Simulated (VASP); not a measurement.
# C: X-ray absorption at a core edge

C, P6_3/mmc (no. 194), 36 atoms in the cell. LDA, X-ray absorption, initial state without a core hole; PAW potentials C_GW (LDA set).

Element with the hole: C; Shell: 1s; Excited electron: none; Cell repeated: 3 × 3 × 1.

## Input

INCAR:
```
SYSTEM = C
  GGA = CA
  PREC = Normal
  ENCUT = 450
  EDIFF = 1E-5
  LREAL = Auto
  LASPH = .TRUE.
  ALGO = Normal
  NELM = 120
  LWAVE = .FALSE.
  LCHARG = .FALSE.
  ISMEAR = 0
  SIGMA = 0.1
  ICORELEVEL = 1
  CLNT = 1
  CLN = 1
  CLL = 0
  CLZ = 1
  CH_LSPEC = .TRUE.
  CH_SIGMA = 0.3
  CH_NEDOS = 2000
  CH_AMPLIFICATION = 360.0
  NBANDS = 195
```

KPOINTS:
```
k-points
0
Gamma
  3 3 3
```

POSCAR:
```
C
1.0
    7.3830000000      0.0000000000      0.0000000000
   -3.6915000000      6.3938655561      0.0000000000
    0.0000000000      0.0000000000      6.7080000000
C C
1 35
Direct
    0.0000000000      0.0000000000      0.2500000000
    0.0000000000      0.3333333333      0.2500000000
    0.0000000000      0.6666666667      0.2500000000
    0.3333333333      0.0000000000      0.2500000000
    0.3333333333      0.3333333333      0.2500000000
    0.3333333333      0.6666666667      0.2500000000
    0.6666666667      0.0000000000      0.2500000000
    0.6666666667      0.3333333333      0.2500000000
    0.6666666667      0.6666666667      0.2500000000
    0.0000000000      0.0000000000      0.7500000000
    0.0000000000      0.3333333333      0.7500000000
    0.0000000000      0.6666666667      0.7500000000
    0.3333333333      0.0000000000      0.7500000000
    0.3333333333      0.3333333333      0.7500000000
    0.3333333333      0.6666666667      0.7500000000
    0.6666666667      0.0000000000      0.7500000000
    0.6666666667      0.3333333333      0.7500000000
    0.6666666667      0.6666666667      0.7500000000
    0.1111111111      0.2222222222      0.2500000000
    0.1111111111      0.5555555556      0.2500000000
    0.1111111111      0.8888888889      0.2500000000
    0.4444444444      0.2222222222      0.2500000000
    0.4444444444      0.5555555556      0.2500000000
    0.4444444444      0.8888888889      0.2500000000
    0.7777777778      0.2222222222      0.2500000000
    0.7777777778      0.5555555556      0.2500000000
    0.7777777778      0.8888888889      0.2500000000
    0.2222222222      0.1111111111      0.7500000000
    0.2222222222      0.4444444444      0.7500000000
    0.2222222222      0.7777777778      0.7500000000
    0.5555555556      0.1111111111      0.7500000000
    0.5555555556      0.4444444444      0.7500000000
    0.5555555556      0.7777777778      0.7500000000
    0.8888888889      0.1111111111      0.7500000000
    0.8888888889      0.4444444444      0.7500000000
    0.8888888889      0.7777777778      0.7500000000
```

Commands:
```
cat potpaw_LDA.64/C_GW/POTCAR potpaw_LDA.64/C_GW/POTCAR > POTCAR
mpirun -np 4 vasp_std > vasp.out
```

## Result

- Onset on the program's own scale (eV): 276.1
- Main peak above the onset (eV): 18.5

Peaks of the broadened spectrum:

| Above the onset (eV) | Height relative to the largest peak |
|---|---|
| 1.0 | 0.41 |
| 2.6 | 0.33 |
| 5.3 | 0.31 |
| 8.0 | 0.89 |
| 9.7 | 0.64 |
| 11.6 | 0.69 |
| 15.3 | 0.69 |
| 18.5 | 1.00 |

Spectrum, largest value 1:

| Energy from the onset (eV) | Intensity |
|---|---|
| -3 | 0.00 |
| -2 | 0.02 |
| -1 | 0.06 |
| 0 | 0.19 |
| 1 | 0.41 |
| 2 | 0.32 |
| 3 | 0.32 |
| 4 | 0.22 |
| 5 | 0.29 |
| 6 | 0.26 |
| 7 | 0.54 |
| 8 | 0.89 |
| 9 | 0.67 |
| 10 | 0.64 |
| 11 | 0.63 |
| 12 | 0.65 |
| 13 | 0.40 |
| 14 | 0.52 |
| 15 | 0.67 |
| 16 | 0.61 |
| 17 | 0.60 |
| 18 | 0.91 |
| 19 | 0.92 |
| 20 | 0.52 |

The onset is where the spectrum, broadened by 0.6 eV, first reaches half the height of its first peak; its absolute energy rests on the level of a frozen core, so only differences between like runs count.

VASP 6.6.1 took 98 s on 4 cores (AMD EPYC 7R43 (Zen 3)), a shared host.
